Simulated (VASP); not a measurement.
# PtSe2 in VASP: a series of runs

One slab, PtSe2, is run at these levels: PBE; tasks: relaxation of cell and atoms.

Everything below comes from runs of VASP 6.6.1. Logs are shortened: lines on timing, memory, paths and dates and some standing lists are left out, and cuts for length are marked.

## Step 1: Starting point

The cell holds a slab with vacuum, 3 atoms: a = 3.318 Å, b = 3.318 Å, c = 21.115 Å, α = 90.00°, β = 90.00°, γ = 120.00°.

The cell was built by a generator and needn't be a form met in nature.

## Step 2: Relaxation of cell and atoms, PBE

INCAR reads:

```
PREC = Accurate ; ENCUT = 600
EDIFF = 1E-6 ; ISMEAR = 0
SIGMA = 0.03 ; LREAL = False
LASPH = True ; NELM = 80
ALGO = Normal ; ISIF = 3
LWAVE = False ; LCHARG = False
GGA = PE ; IBRION = 2
NSW = 90 ; EDIFFG = -0.01
LATTICE_CONSTRAINTS = .TRUE. .TRUE. .FALSE.
```

KPOINTS reads:

```
Automatic mesh
0
Gamma
  12 12 1
```

POSCAR reads:

```
PtSe2
1.0
    3.3175241600      0.0000000000      0.0000000000
   -1.6587620800      2.8730602000      0.0000000000
    0.0000000000      0.0000000000     21.1145639800
Pt Se
1 2
Direct
    0.0000000000      0.0000000000      0.5000000000
    0.3333333300      0.6666666700      0.5737539300
    0.3333333300      0.6666666700      0.4262460700
```

Potentials or basis: VASP PAW PBE potentials, release 64 (Pt, Se).

Started as:

```
cat potpaw_PBE.64/Pt/POTCAR potpaw_PBE.64/Se/POTCAR > POTCAR
mpirun -np 1 vasp_std > vasp.out
```

OUTCAR:

```text
PREC = Accurate
   ENCUT = 600
   EDIFF = 1E-6
   ISMEAR = 0
   LREAL = False
   LASPH = True
   NELM = 80
   ISIF = 3
   GGA = PE
   IBRION = 2
   NSW = 90
   EDIFFG = -0.01

 ion  position               nearest neighbor table
   1  0.000  0.000  0.500-   2 2.47   3 2.47   2 2.47   3 2.47   2 2.47   3 2.47
   2  0.333  0.667  0.574-   1 2.47   1 2.47   1 2.47
   3  0.333  0.667  0.426-   1 2.47   1 2.47   1 2.47

  LATTYP: Found a hexagonal cell.
 ALAT       =     3.3175241600
 C/A-ratio  =     6.3645546985

  Lattice vectors:

 A1 = (   3.3175241600,   0.0000000000,   0.0000000000)
 A2 = (  -1.6587620800,   2.8730602000,   0.0000000000)
 A3 = (   0.0000000000,   0.0000000000,  21.1145639800)

Analysis of symmetry for initial positions (statically):
=====================================================================
 Subroutine PRICEL returns:
 Original cell was already a primitive cell.

 Routine SETGRP: Setting up the symmetry group for a
 hexagonal supercell.

 Subroutine GETGRP returns: Found 12 space group operations
 (whereof 12 operations were pure point group operations)
 out of a pool of 24 trial point group operations.

The static configuration has the point symmetry D_3h.

Analysis of symmetry for dynamics (positions and initial velocities):
=====================================================================
 Subroutine PRICEL returns:
 Original cell was already a primitive cell.

 Routine SETGRP: Setting up the symmetry group for a
 hexagonal supercell.

 Subroutine GETGRP returns: Found 12 space group operations
 (whereof 12 operations were pure point group operations)
 out of a pool of 24 trial point group operations.

The dynamic configuration has the point symmetry D_3h.

 Subroutine INISYM returns: Found 12 space group operations
 (whereof 12 operations are pure point group operations),
 and found     1 'primitive' translations

----------------------------------------------------------------------------------------

                                     Primitive cell

  volume of cell :     201.2523

  direct lattice vectors                    reciprocal lattice vectors
     3.317524160  0.000000000  0.000000000     0.301429606  0.174030464  0.000000000
    -1.658762080  2.873060200  0.000000000     0.000000000  0.348060928  0.000000000
     0.000000000  0.000000000 21.114563980     0.000000000  0.000000000  0.047360675

  length of vectors
     3.317524160  3.317524160 21.114563980     0.348060928  0.348060928  0.047360675

  position of ions in fractional coordinates (direct lattice)
     0.000000000  0.000000000  0.500000000
     0.333333330  0.666666670  0.573753930
     0.333333330  0.666666670  0.426246070

  ion indices of the primitive-cell ions
   primitive index   ion index
                 1           1
                 2           2
                 3           3

----------------------------------------------------------------------------------------

 KPOINTS: Automatic mesh

Automatic generation of k-mesh.
 Grid dimensions read from file:
 generate k-points for:   12   12    1

 Generating k-lattice:

  Cartesian coordinates                     Fractional coordinates (reciprocal lattice)
     0.025119134  0.014502539  0.000000000     0.083333333  0.000000000  0.000000000
     0.000000000  0.029005077  0.000000000     0.000000000  0.083333333  0.000000000
     0.000000000  0.000000000  0.047360675     0.000000000  0.000000000  1.000000000

  Length of vectors
     0.029005077  0.029005077  0.047360675

  Shift w.r.t. Gamma in fractional coordinates (k-lattice)
     0.000000000  0.000000000  0.000000000

 Subroutine IBZKPT returns following result:
 ===========================================

 Found     19 irreducible k-points:

 Following reciprocal coordinates:
            Coordinates               Weight
  0.000000  0.000000  0.000000      1.000000
  0.083333  0.000000  0.000000      6.000000
  0.166667 -0.000000  0.000000      6.000000
  0.250000  0.000000  0.000000      6.000000
  0.333333  0.000000  0.000000      6.000000
  0.416667  0.000000  0.000000      6.000000
[... 11 lines left out ...]
  0.333333  0.250000  0.000000     12.000000
  0.333333  0.333333  0.000000      2.000000
   k-points           NKPTS =     19   k-points in BZ     NKDIM =     19   number of bands    NBANDS=     15
   number of dos      NEDOS =    301   number of ions     NIONS =      3
   total plane-waves  NPLWV = 141120
   dimension x,y,z NGX =    28 NGY =   28 NGZ =  180
   dimension x,y,z NGXF=    56 NGYF=   56 NGZF=  360
   ions per type =               1   2
   NGX,Y,Z   is equivalent  to a cutoff of  14.03, 14.03, 14.17 a.u.
   NGXF,Y,Z  is equivalent  to a cutoff of  28.06, 28.06, 28.34 a.u.
 SYSTEM =  unknown system
   PREC   = accura    normal or accurate (medium, high low for compatibility)
   ISTART =      0    job   : 0-new  1-cont  2-samecut
   ICHARG =      2    charge: 1-file 2-atom 10-const
   ISPIN  =      1    spin polarized calculation?
   LNONCOLLINEAR =      F non collinear calculations
   LSORBIT =      F    spin-orbit coupling
   LASPH  =      T    aspherical Exc in radial PAW
   ENCUT  =  600.0 eV  44.10 Ry    6.64 a.u.   6.63  6.63 42.17*2*pi/ulx,y,z
   NELM   =     80;   NELMIN=  2; NELMDL= -5     # of ELM steps
   EDIFF  = 0.1E-05   stopping-criterion for ELM
   LREAL  =      F    real-space projection
   EDIFFG = -.1E-01   stopping-criterion for IOM
   NSW    =     90    number of steps for IOM
   IBRION =      2    ionic relax: 0-MD 1-quasi-New 2-CG
   NFREE  =      1    steps in history (QN), initial steepest desc. (CG)
   ISIF   =      3    stress and relaxation
   ISYM   =      2    0-nonsym 1-usesym 2-fastsym
   POTIM  = 0.5000    time-step for ionic-motion
   TEBEG  =    0.0;   TEEND  =   0.0 temperature during run
   PSTRESS=    0.0 pullay stress
   NELECT =      22.0000    total number of electrons
   NUPDOWN=      -1.0000    fix difference up-down
   EMIN   =  10.00;   EMAX   =-10.00  energy-range for DOS
   EFERMI =   0.00;   METHOD = LEGACY
   ISMEAR =     0;   SIGMA  =   0.03  broadening in eV -4-tet -1-fermi 0-gaus
   EFERMI_NEDOS =   21; number of points for ismear=-14 and -15
   IALGO  =     38    algorithm
   IMIX   =      4    mixing-type and parameters
     AMIX     =   0.40;   BMIX     =  1.00
     AMIX_MAG =   1.60;   BMIX_MAG =  1.00
  volume/ion in A,a.u.               =      67.08       452.71
  Fermi-wavevector in a.u.,A,eV,Ry     =   0.782772  1.479225  8.336730  0.612732
  Thomas-Fermi vector in A             =   1.886564
   LORBIT       =      0    0 simple, 1 ext, 2 COOP (PROOUT), +10 PAW based schemes
   GGA     = PE    functional components
   LHFCALC =     F    Hartree Fock is set to
   AEXX    =    0.0000 exact exchange contribution
   IVDW    =     0    specifies the selected vdW correction
   LEPSILON=     F    determine dielectric tensor
   LRPA    =     F    only Hartree local field effects (RPA)
 conjugate gradient relaxation of ions
 non-spin polarized calculation
 Gauss-broadening in eV      SIGMA  =   0.03
  energy-cutoff  :      600.00
  volume of cell :      201.25
 maximum number of plane-waves:      6793
 NGX is ok and might be reduce to    28
   NGX = 13   NGY = 13   NGZ = 85

--------------------------------------- Ionic step        1  -------------------------------------------

 number of electron      22.0000001 magnetization

 Free energy of the ion-electron system (eV)
  ---------------------------------------------------
  ext. energy  EPLUGINS =         0.00000000
  ---------------------------------------------------
  free energy    TOTEN  =       -12.37957126 eV

  energy without entropy =      -12.37626947  energy(sigma->0) =      -12.37792037

------------------------ aborting loop because EDIFF is reached ----------------------------------------

  FORCE on cell =-STRESS in cart. coord.  units (eV):
  Direction    XX          YY          ZZ          XY          YZ          ZX
  --------------------------------------------------------------------------------------
  -------------------------------------------------------------------------------------
  Total        7.3409977      7.3409977      5.1107996     -0.0000000      0.0000000      0.0000000
  in kB       58.4419549     58.4419549     40.6872649     -0.0000000      0.0000000      0.0000000
  external PRESSURE =      52.5237249 kB  Pullay stress =       0.0000000 kB
[... 92 lines left out ...]
  FREE ENERGIE OF THE ION-ELECTRON SYSTEM (eV)
  ---------------------------------------------------
  free  energy   TOTEN  =       -12.8422830014 eV

  energy  without entropy=      -12.8395923019  energy(sigma->0) =      -12.84093765

[... ionic steps 4 to 9 ...]

--------------------------------------- Ionic step       10  -------------------------------------------

 number of electron      22.0000001 magnetization

------------------------ aborting loop because EDIFF is reached ----------------------------------------

  FORCE on cell =-STRESS in cart. coord.  units (eV):
  Direction    XX          YY          ZZ          XY          YZ          ZX
  --------------------------------------------------------------------------------------
  -------------------------------------------------------------------------------------
  Total       -0.0282911     -0.0282911      0.0348478     -0.0000000      0.0000000      0.0000000
  in kB       -0.1861087     -0.1861087      0.2292406     -0.0000000      0.0000000      0.0000000
  external PRESSURE =      -0.0476589 kB  Pullay stress =       0.0000000 kB
[... 59 lines left out ...]
  energy  without entropy=      -12.9345104117  energy(sigma->0) =      -12.93494681

--------------------------------------- Ionic step       12  -------------------------------------------

 number of electron      22.0000001 magnetization

 Free energy of the ion-electron system (eV)
  ---------------------------------------------------
  ext. energy  EPLUGINS =         0.00000000
  ---------------------------------------------------
  free energy    TOTEN  =       -12.93543675 eV

  energy without entropy =      -12.93455678  energy(sigma->0) =      -12.93499676

 E-fermi :  -1.9257     XC(G=0):  -3.3548

 val. band max:       -2.0136181583   @ k =   0.0833   0.0833   0.0000
 cond. band min:      -1.9069852651   @ k =   0.0833   0.0833   0.0000
 fundamental gap:      0.1066328932
 Fermi energy:        -1.9256678417

 k-point     1 :       0.0000    0.0000    0.0000
  band No.  band energies     occupation
      1     -16.9650      2.00000
      2     -15.3226      2.00000
      3      -8.2117      2.00000
      4      -6.8164      2.00000
      5      -6.8164      2.00000
      6      -6.1846      2.00000
      7      -6.1846      2.00000
      8      -4.4220      2.00000
      9      -3.3672      2.00000
     10      -1.3637      0.00000
     11      -1.3637      0.00000
     12      -1.1325      0.00000
     13      -1.1325      0.00000
     14       0.6427      0.00000
     15       2.3906      0.00000
[... 352 lines left out ...]
  FREE ENERGIE OF THE ION-ELECTRON SYSTEM (eV)
  ---------------------------------------------------
  free  energy   TOTEN  =       -12.9354367494 eV

  energy  without entropy=      -12.9345567790  energy(sigma->0) =      -12.93499676

 reached required accuracy - stopping structural energy minimisation
```

It took 8.1 min on 1 thread of Intel Xeon Platinum 8488C (Sapphire Rapids), shared host; peak memory 0.43 GiB.

What came out:

* Free energy: -12.9354 eV
* Relaxed volume: 81.12 Å³/atom
* Relaxed cell: a = 3.648 Å, b = 3.648 Å, c = 21.115 Å, α = 90.00°, β = 90.00°, γ = 120.00°
* Space group after relaxing (to 0.05 Å): P-6m2 (No. 187)
* Energy gained by relaxing: 185.3 meV/atom
* Ionic steps: 12
* Largest force after relaxing: 0.008 eV/Å
* Band gap on the k mesh: none (metal or under the smearing width)

Forces in eV/Å, atoms in the order of the input:
```
Pt   0.000  0.000  0.000
Se   0.000  0.000  0.008
Se   0.000  0.000 -0.008
```

Step by step:
```
step  energy change (eV)  largest force (eV/Å)  pressure (GPa)  volume (Å³)
   1              0.0000                1.6425            5.25       201.25
   2             -0.1504                1.7092           -2.96       251.57
   3             -0.4627                0.5780           -0.29       226.35
   4             -0.4628                0.5455           -0.22       225.84
   5             -0.4919                0.4921           -0.23       229.12
   6             -0.5431                0.2922           -0.25       237.96
   7             -0.5244                0.1964           -0.17       256.14
   8             -0.5542                0.1036           -0.24       244.90
   9             -0.5479                0.2850            0.54       240.67
  10             -0.5558                0.0156            0.00       243.55
  11             -0.5558                0.0130            0.00       243.58
  12             -0.5559                0.0084           -0.01       243.37
```

Final structure:
```cif
data_structure
_symmetry_space_group_name_H-M 'P 1'
_symmetry_Int_Tables_number 1
_cell_length_a 3.6482
_cell_length_b 3.6482
_cell_length_c 21.1146
_cell_angle_alpha 90.000
_cell_angle_beta 90.000
_cell_angle_gamma 120.000
_cell_volume 243.37
loop_
_atom_site_label
_atom_site_type_symbol
_atom_site_fract_x
_atom_site_fract_y
_atom_site_fract_z
_atom_site_occupancy
Pt1 Pt 0.00000 0.00000 0.50000 1
Se1 Se 0.33333 0.66667 0.56926 1
Se2 Se 0.33333 0.66667 0.43074 1
```

Caveat: the volume moved by over 15 % at a fixed basis, so the end points are rough.

## Step 3: Relaxation of cell and atoms, PBE

This run uses another cell than the first one, of 81.12 Å³/atom, 1.209 times its volume.

INCAR reads:

```
PREC = Accurate ; ENCUT = 600
EDIFF = 1E-7 ; ISMEAR = 0
SIGMA = 0.03 ; LREAL = False
LASPH = True ; NELM = 80
ALGO = Normal ; ISIF = 3
LWAVE = False ; LCHARG = False
GGA = PE ; IBRION = 2
NSW = 90 ; EDIFFG = -0.005
LATTICE_CONSTRAINTS = .TRUE. .TRUE. .FALSE.
```

KPOINTS is that of step 2.

POSCAR reads:

```
PtSe2                                   
1.0
    3.6482188552     -0.0000000000      0.0000000000
   -1.8241094276      3.1594502069      0.0000000000
    0.0000000000      0.0000000000     21.1145639800
  Pt              Se            
     1     2
Direct
     0.0000000000000000    1.0000000000000000    0.5000000000000000
     0.3333333300000021    0.6666666699999979    0.5692570572028106
     0.3333333300000021    0.6666666699999979    0.4307429427971893
```

Potentials or basis: VASP PAW PBE potentials, release 64 (Pt, Se).

Started as:

```
cat potpaw_PBE.64/Pt/POTCAR potpaw_PBE.64/Se/POTCAR > POTCAR
mpirun -np 1 vasp_std > vasp.out
```

Wall time 6 min (1 thread of Intel Xeon Platinum 8488C (Sapphire Rapids), shared host); peak memory 0.48 GiB.

The run converged. Its results:

```yaml
Free_energy: -12.9377 eV
Relaxed_volume: 81.03 Å³/atom
Relaxed_cell: a = 3.646 Å, b = 3.646 Å, c = 21.115 Å, α = 90.00°, β = 90.00°, γ = 120.00°
Space_group_after_relaxing_to_0.05_Å: P-6m2 (No. 187)
Energy_gained_by_relaxing: 0.0 meV/atom
Ionic_steps: 5
Band_gap_on_the_k_mesh: none (metal or under the smearing width)
```

Final structure:
```xyz
3
Lattice="3.6460 0.0000 0.0000 -1.8230 3.1575 0.0000 0.0000 0.0000 21.1146" Properties=species:S:1:pos:R:3 pbc="T T T"
Pt    0.0000    0.0000   10.5573
Se    0.0000    2.1050   12.0218
Se    0.0000    2.1050    9.0928
```

Levels at points of the mesh, in eV from the Fermi level:
| k point | band 8 | band 9 | band 10 | band 11 | band 12 | band 13 | band 14 | band 15 |
| --- | --- | --- | --- | --- | --- | --- | --- | --- |
| (0.00, 0.00, 0.00) | -2.50 | -1.45 | 0.57 | 0.57 | 0.80 | 0.80 | 2.58 | 4.27 |
| (0.50, 0.00, 0.00) | -2.89 | -2.60 | -2.05 | -1.54 | 1.04 | 1.34 | 3.11 | 5.74 |

Spin-orbit coupling is left out, which matters for the levels of Pt.
